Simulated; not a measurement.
Level of theory: DFT PBE, scalar-relativistic, plane waves, PAW. Cutoff 420 eV, Γ-centred meshes of about 0.25 Å⁻¹ or finer for metals and 0.3 Å⁻¹ for insulators (2π included), Gaussian smearing. No spin polarisation.

Temperature and zero-point effects are left out.

Two relaxed structures of Hf3TlS4:

A. Space group R-3m (No. 166), trigonal, a = 3.644 Å, c = 44.336 Å. Around Hf on a site of symmetry 3m lie 6 S at 2.57–2.58 Å; Hf on a site of symmetry -3m is surrounded by 6 S at 2.57 Å; around Tl lie 6 S at 3.62 Å and 6 Tl at 3.64 Å; around S on its first site lie 6 Hf at 2.57–2.58 Å; S on its second site has 3 Hf at 2.57 Å, 3 Tl at 3.62 Å and 9 S at 3.64 Å.

B. Space group Immm (No. 71), orthorhombic, a = 3.349 Å, b = 7.904 Å, c = 11.406 Å. Around Hf on a site of symmetry mmm lie 8 S at 2.74 Å, 2 Hf at 3.08 Å and 2 Hf at 3.35 Å; Hf on a site of symmetry mm2 has 6 S at 2.65–2.70 Å, 1 Hf at 3.08 Å, 2 Tl at 3.11 Å and 2 Hf at 3.35 Å; Tl is surrounded by 4 Hf at 3.11 Å, 2 Tl at 3.35 Å and 8 S at 3.42 Å; around S lie 5 Hf at 2.65–2.74 Å, 1 S at 2.89 Å, 5 S at 3.16–3.35 Å and 2 Tl at 3.42 Å.

**Question.** Which would you expect to be lower, and how large is the difference?

**Answer.** A is lower, by 31 meV/atom. A has space group R-3m (No. 166), 21.2 Å³/atom and no gap on its mesh; B has space group Immm (No. 71), 18.9 Å³/atom and no gap. Counting S atoms around Hf and Tl (those within 1.25 times the shortest such distance or 1.15 times the sum of covalent radii; the shortest distance is added where it is long for a bond; a slash parts the counts of unlike sites), A has Hf 6, Tl 6 from 3.6 Å and B has Hf 6/8, Tl 8 from 3.4 Å. The lower one is the more open, so pressure narrows the difference. Both come from trial cells of a structure search.

Weakly bound directions are ill-defined at this level, which has no dispersion term (R-3m), and this can change margins and order among such cells. Spin–orbit coupling, which can matter for Hf and Tl, is left out. In R-3m, Immm an odd number of electrons in the primitive cell allows no gap without spin; a larger cell or a magnetic state could open one. Cells relaxed within their symmetry can be saddle points.

The preference for A probably reflects stronger Hf–S bonding. Its Hf–S contacts are 2.57–2.58 Å, against 2.65–2.74 Å in B, whereas Tl is held only loosely, with its nearest S at 3.62 Å. B gains density and metal–metal contact instead: Hf–Hf at 3.08 Å and Hf–Tl at 3.11 Å are short enough for direct bonding. The price is longer Hf–S bonds and crowded sulfur, since an S–S distance of 2.89 Å is far too long for a disulfide bond but well inside the usual non-bonded separation, and so probably repulsive.

With sulfur counted as sulfide and Tl as monovalent, Hf stays well below its usual tetravalent state and keeps d electrons. This fits the missing gap in both structures and gives B the electrons for its Hf–Hf contacts. The short Hf–Tl distances suggest that the ionic count describes Tl less well there. The comparison ranks two structures of one composition and doesn't show that either resists decomposition into other Hf or Tl phases.

Time and hardware: of two of the runs behind this (PBE cell relaxation; inputs of 8 atoms), the shorter needed 8.4 min of wall time and the longer 11 min, on one thread of Intel Xeon Platinum 8259CL (Skylake/Cascade Lake). Launch command: `dft run input.yaml --threads 1 --pin off --max-ram 2560MiB --backend cpu --events-out ev --progress --plain --runs-dir out`. The hosts were shared, so the times are rough. The program was a development build.
